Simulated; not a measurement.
# Settings compared: CaRhO3

The input file (plane waves):

```yaml
crystal:
  lattice:
    - [3.123638, 0.0, 0.0]
    - [1.561819, -4.920777, 0.0]
    - [0.0, 0.0, -7.269364]
  atoms:
    - { symbol: Ca, position: [0.25019, 0.49962, 0.75] }
    - { symbol: Ca, position: [0.74981, 0.50038, 0.25] }
    - { symbol: Rh, position: [0.0, 0.0, 0.0] }
    - { symbol: Rh, position: [0.0, 0.0, 0.5] }
    - { symbol: O, position: [0.92539, 0.14922, 0.75] }
    - { symbol: O, position: [0.07461, 0.85078, 0.25] }
    - { symbol: O, position: [0.62679, 0.74642, 0.94954] }
    - { symbol: O, position: [0.37321, 0.25358, 0.44954] }
    - { symbol: O, position: [0.37321, 0.25358, 0.05046] }
    - { symbol: O, position: [0.62679, 0.74642, 0.55046] }
  symmetry: { tolerance: 0.0003 }
kpoints:
  mp_grid: { grid: [6, 6, 3], shift: [0, 0, 0] }
magnetization:
  spin_polarized: false
scf:
  occupations: { method: fermi_dirac, width: 0.1083 }
hamiltonian:
  pseudopotentials: { kind: paw }
  xc: r2scan
basis:
  ecutwfc: 500
output:
  forces: true
  stress: true
  eigenvalues: true
  write_density: true
  write_potential: true
  elf: true
  volumetric_format: npy
```

Run with:

```bash
dft run input.yaml --threads 1 --pin off --max-ram 2560MiB --backend cpu --events-out ev --progress --plain --runs-dir out
```

Origin of the cell: a known structure type with other elements, at an estimated volume, so it need not be a known compound.

Output of this run (shortened):

```
Pseudopotentials: kind: paw
Pseudopotential: Ca, paw, valence charge 10, recommended cutoff 500 eV (meta_gga), Ca.paw
Pseudopotential: Rh, paw, valence charge 17, recommended cutoff 500 eV (meta_gga), Rh.paw
Pseudopotential: O, paw, valence charge 6, recommended cutoff 500 eV (meta_gga), O.paw
Functional definition: r2SCAN
  exchange = r2scan_x(k0 = k0, k1 = k1, a1 = a1)
  correlation = r2scan_c
Crystal: 10 atoms, lattice volume = 111.735 Å³
Basis set: ecut = 500 eV, 2843 PW (Γ), exchange–correlation on 96×160×216 points (64 copies of the dense FFT grid, shifted against one another)
Bands: 55, of which v1, the nominal top of the filled ones, is band 45 counted from 1 (44 counted from 0)
Symmetry: 8 space group operations
[… 11 lines left out …]
Initial density: superposition of atomic densities (neutral atoms: chi_scale 0, normalization atom), corrected by the library's trained network
Functional: x = r2scan, c = r2scan; τ floored in thin density (d = 2e-4 eV/Å³)
SCF iter   1: F=—  HF=-19888.692406 eV  Δρ=1.84e-2  dr2=3.41e-1  dr2_τ=5.60e-1  defer=26
SCF iter   2: F=—  HF=-19888.908736 eV  Δρ=7.67e-3  dr2=3.49e-2  dr2_τ=1.48e-2  defer=43
SCF iter   3: F=—  HF=-19888.904514 eV  Δρ=4.22e-3  dr2=1.38e-2  dr2_τ=9.16e-4  defer=43
SCF iter   4: F=—  HF=-19888.903398 eV  Δρ=3.10e-3  dr2=8.30e-3  dr2_τ=8.70e-4  defer=43
SCF iter   5: F=—  HF=-19888.902026 eV  Δρ=6.87e-4  dr2=5.00e-4  dr2_τ=4.66e-5  defer=43
SCF iter   6: F=—  HF=-19888.902015 eV  Δρ=2.29e-4  dr2=8.35e-5  dr2_τ=5.74e-6  defer=43
SCF iter   7: F=—  HF=-19888.902011 eV  Δρ=6.28e-5  dr2=6.27e-6  dr2_τ=3.23e-7  defer=43
SCF iter   8: F=—  HF=-19888.902011 eV  Δρ=1.60e-5  dr2=3.53e-7  dr2_τ=1.86e-8  defer=43
SCF iter   9: F=-19888.902011 eV  HF=-19888.902012 eV  Δρ=5.22e-6  dr2=4.55e-8  dr2_τ=2.91e-9
SCF 1 converged in 9 iterations: F = -19888.902011 eV  dr2 = 4.55e-8
SCF converged after 9 iterations
Free energy (F): -19888.902011 eV
Harris-Foulkes:  -19888.902012 eV  (|F-HF|=1.87e-8)
Internal energy: -19888.632719 eV  (E = F + TS)
E sigma→0 (E₀):  -19888.767365 eV
Entropy (-TS):   -0.269292 eV (-26.929 meV/atom)
Fermi energy:    11.242536 eV
--- Per-component energies (eV) ---
  E_band       = -690.052392
  E_kinetic    = 2753.708874
  E_local      = -7437.169840  (includes V_loc(G=0)·N_el)
  E_nonlocal   = 1117.696177
  E_hartree    = 2652.074359
  E_xc         = -1147.175360
  E_vxc        = -1647.591713  (∫ρ·V_xc dr)
  E_paw        = -9891.276714  (= ΣΔE_a)
  E_vpaw       = -885.948611  (= ΣTr[D̂ρ^β])
  E_aug_tail   = 0.007284  (compensation charges beyond the density's cutoff)
  E_vtau       = 105.088692  (kinetic-family band-sum trace: ∫τ·v_τ [+ j·A + Jᵃ·Aᵃ] dr)
  E_ewald      = -7935.124604
  E_core_change = -1.372895  (= ΣΔE_core)
  E_smearing   = -0.269292  (= −TS)
  Σ components = -19888.902011   (vs F -19888.902011, Δ=0.00e0)
--- Forces (eV/Å), atoms counted from 1 ---
  atom   1  Ca     0.000000     0.014358     0.000000
[… 4 lines left out …]
  atom   6  O      0.000000    -0.049884     0.000000
  atom   7  O      0.000000     0.027207     0.053462
  atom   8  O      0.000000    -0.027207     0.053462
  atom   9  O      0.000000    -0.027207    -0.053462
  atom  10  O      0.000000     0.027207    -0.053462
  max |Σ_I F_I| component: 6.94e-18 eV/Å
--- Stress (GPa, compression-positive) ---
       -2.168048       0.000000       0.000000
        0.000000      -1.614264       0.000000
        0.000000       0.000000      -1.121854
  P = ⅓ Tr σ = -1.6347 GPa (-16.347 kbar)
```

The same input was run again with these changes:

1. `scf.convergence.dr2_threshold` default → 1.0e-09; `scf.occupations.method` fermi_dirac → cold; `scf.occupations.width` 0.1083 → 0.025
2. `scf.lower_state_search` default → "off"; `basis.xc_grid` default → 2; `hamiltonian.xc` r2scan → revpbe
3. `hamiltonian.pseudopotentials` { kind: paw } → { kind: nc, accuracy: standard }; `scf.eigensolver.kind` default → davidson
4. `basis.ecutrho_ratio` default → 9

```tsv
run	end	SCF iterations	P (GPa)	max force component (eV/Å)	moment (μB)	ΔE(σ→0) (meV/atom)
base	converged	9	-1.63	0.053	–	0
1	converged	12	-1.89	0.082	–	3.38
2	converged	8	7.21	0.214	–	–
3	converged	12	-2.14	0.174	–	–
4	converged	9	-1.63	0.053	–	0.00
```

Energies are compared only where functional, datasets, charge and starting cell are the same.

Caveats of the base run: no moments, though an odd count or open d shells may carry them; the k mesh is coarse if the cell is a metal.

Run 2: forces of this functional can be a tenth off on datasets made under PBE.
Run 3: the cutoff lies below the datasets' advice; the norm-conserving files were made for PBE, not for this functional.

The base run ran for 29 s on 1 thread of Arm Neoverse V2, with other jobs on the host, peak memory 0.65 GiB, from the program's own first density.
